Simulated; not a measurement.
These are results of DFT PBE, scalar-relativistic, plane waves, PAW, and for the lanthanide a 4f-in-core norm-conserving potential, in the program, not measurements. Settings: cutoff 690 eV, Γ-centred meshes spaced at most about 0.3 Å⁻¹, and about 0.25 Å⁻¹ or finer for metals (2π included), Gaussian smearing. No spin polarisation.

These are static total energies at zero pressure.

Compare these two cells of SmSb, each relaxed at this level.

A. Space group Cmcm (No. 63), orthorhombic, a = 4.199 Å, b = 11.883 Å, c = 4.772 Å. Sm has 5 Sb at 3.12–3.18 Å, 2 Sb at 3.52 Å and 2 Sm at 3.79 Å; Sb is surrounded by 5 Sm at 3.12–3.18 Å, 2 Sm at 3.52 Å and 2 Sb at 3.60 Å.

B. Space group Fm-3m (No. 225), cubic, a = 6.305 Å. Sm is surrounded by 6 Sb at 3.15 Å; Sb has 6 Sm at 3.15 Å.

Question: Which form is favoured at zero pressure, and by what margin per atom?

Answer: B is lower, by 150 meV/atom. A has space group Cmcm (No. 63), 29.8 Å³/atom and no gap on its mesh; B has the rock salt type, space group Fm-3m (No. 225), 31.3 Å³/atom and no gap. Counting Sb atoms around Sm (those within 1.25 times the shortest such distance or 1.15 times the sum of covalent radii, 1.27 where that leaves under three; a plus sign parts nearer from farther groups), A has Sm 5+2 and B has Sm 6. The lower one is the more open, so pressure narrows the difference. Origin: A, invented; B, reached from a cell as deposited in COD, among other starts.

These runs have no spin–orbit coupling, which can matter for Sb. Cells relaxed within their symmetry can be saddle points.

The lanthanide is trivalent by construction, without f bands, f moments or other valences.
